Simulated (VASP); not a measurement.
Ag (an interface model): single point with PBE

The system is Ag (an interface model).

```
CELL_PARAMETERS angstrom
2.93077 0.00000 0.00000
-1.46539 2.53812 0.00000
0.00000 0.00000 28.71560
ATOMIC_POSITIONS crystal
Ag 0.00000 0.00000 0.00000
Ag 0.33333 0.66667 0.08333
Ag 0.66667 0.33333 0.16667
Ag 0.00000 0.00000 0.25000
Ag 0.33333 0.66667 0.33333
Ag 0.66667 0.33333 0.41667
Ag 0.00000 0.00000 0.50000
Ag 0.66667 0.33333 0.58333
Ag 0.33333 0.66667 0.66667
Ag 0.00000 0.00000 0.75000
Ag 0.66667 0.33333 0.83333
Ag 0.33333 0.66667 0.91667
```

The cell was built by a generator and needn't be a form met in nature.

```
Program                : VASP 6.6.1
Task                   : single point
Functional             : PBE
Potentials or basis    : VASP PAW PBE potentials, release 64 (Ag)
Cutoff                 : 520 eV
k mesh                 : 18 × 18 × 3
Occupations            : methfessel-paxton, width 0.1 eV
Spin                   : no spin polarisation
Dipole correction      : no
Further INCAR settings : ALGO = Normal; EDIFF = 1e-06
```

The pressure is 0.1 GPa. The largest force is 0.014 eV/Å and the band gap on the k mesh is none (metal or under the smearing width).

Forces in eV/Å, atoms in the order of the input:
```
Ag   0.000  0.000  0.000
Ag   0.000  0.000  0.014
Ag   0.000  0.000  0.002
Ag   0.000  0.000  0.000
Ag   0.000  0.000 -0.002
Ag   0.000  0.000 -0.014
Ag   0.000  0.000  0.000
Ag   0.000  0.000  0.014
Ag   0.000  0.000  0.002
Ag   0.000  0.000  0.000
Ag   0.000  0.000 -0.002
Ag   0.000  0.000 -0.014
```

Levels at points of the mesh, in eV from the Fermi level:
| k point | band 63 | band 64 | band 65 | band 66 | band 67 | band 68 | band 69 | band 70 | band 71 | band 72 |
| --- | --- | --- | --- | --- | --- | --- | --- | --- | --- | --- |
| (0.00, 0.00, 0.00) | -3.17 | -3.07 | -3.07 | -3.03 | -3.03 | -2.96 | -2.96 | -1.45 | -1.45 | -0.27 |
| (0.50, 0.00, 0.00) | 0.13 | 0.51 | 0.60 | 0.94 | 0.98 | 1.26 | 1.26 | 1.47 | 1.53 | 1.61 |

Run time: 7.5 min on 4 MPI ranks on Intel(R) Xeon(R) Platinum 8259CL CPU @ 2.50GHz (Skylake/Cascade Lake), with other jobs on the host, peak memory 0.9 GiB a rank.
